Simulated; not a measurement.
**YCuW2O8 — ⁶⁵Cu nuclear quadrupole resonance**

Cell: a Materials Project structure (computed, not necessarily an observed phase) whose atoms were relaxed with PBE, the cell held.

Space group P2/c (No. 13); a = 5.0738, b = 6.0751, c = 11.0353 Å, β = 114.22°.

```
site  Wyckoff  site symmetry       x       y       z
   Y       2f              2  0.5000  0.6758  0.2500
  Cu       2e              2  0.0000  0.2583  0.2500
   W       4g              1  0.2642  0.1716  0.0174
  O9       4g              1  0.7714  0.3603  0.3628
 O13       4g              1  0.3495  0.9088  0.8890
 O17       4g              1  0.2855  0.6478  0.3921
 O21       4g              1  0.8442  0.8877  0.4061
```

One atom of each set is listed.

Level of theory: DFT, r2SCAN, plane waves and PAW, scalar-relativistic, 500 eV cutoff, Γ-centred 5×4×3 k-points, Fermi–Dirac smearing 0.02 eV.

⁶⁵Cu: I = 3/2, Q = -204.0 mb (year-2017 value). Static lattice, zero field.

Q: Predict the zero-field ⁶⁵Cu lines of each site.

A: For I = 3/2 there is one line, ν = (|C_Q|/2)(1 + η²/3)^½.

```json
{"site": "Cu", "atoms": "2", "V_zz (10²¹ V/m²)": "2.86", "C_Q (MHz)": "-14.1", "η": "0.78", "line frequencies (MHz)": "7.75"}
```

Q: And for ⁶³Cu (I = 3/2, Q = -220.0 mb) on Cu?

A: C_Q scales with Q to -15.2 MHz, with lines at 8.36 MHz.

At this cell the r2SCAN pressure is -7 GPa, so with r2SCAN the cell would shrink if it were relaxed. The entry's cell may itself be off. The largest force is 0.5 eV/Å, so the atoms aren't at the calculated equilibrium and relaxing them would move these values.

Run time: the run behind this (24 atoms in its input) took 3.7 min of wall time on one thread of Arm Neoverse V1, with a peak memory of 1.7 GiB. The command was `dft run input.yaml --threads 1 --pin off --max-ram 3072MiB --backend cpu --events-out ev --progress --plain --runs-dir out`. The host was shared, and the program was a development build.
